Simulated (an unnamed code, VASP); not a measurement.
## YN: VASP beside the unnamed code

```
CELL_PARAMETERS angstrom
0.00000 2.63372 2.68666
2.63372 0.00000 2.68666
2.63372 2.63372 0.00000
ATOMIC_POSITIONS crystal
Y 0.00000 0.00000 0.00000
N 0.25000 0.25000 0.25000
```

Change from the starting cell: uniaxial_z strain +2.0%.

Alike in both runs: task single point; functional PBE; k mesh 8 × 8 × 8; occupations fermi-dirac, width 0.02 eV; no spin polarisation.

|  | VASP | unnamed code |
| --- | --- | --- |
| version | VASP 6.6.1 | unnamed code |
| potentials or method | VASP PAW PBE potentials, release 64 (Y_sv, N) | plane waves, PAW |
| plane-wave cutoff (eV) | 520 | 420 |
| valence electrons in the cell | 16 | 16 |

VASP gave:

```
gap on the k mesh at the Fermi level (eV)       : 1.99
pressure (GPa)                                  : -1.6
largest component of the traceless stress (GPa) : 0.51
```

Q: What did the unnamed code give for the same quantities?

A: gap on the k mesh at the Fermi level (eV): 2.00; pressure (GPa): -1.5; largest component of the traceless stress (GPa): 0.51.

The functional is the same, so the differences come from potentials, cutoffs and numerics.

A k mesh can miss the band edges.
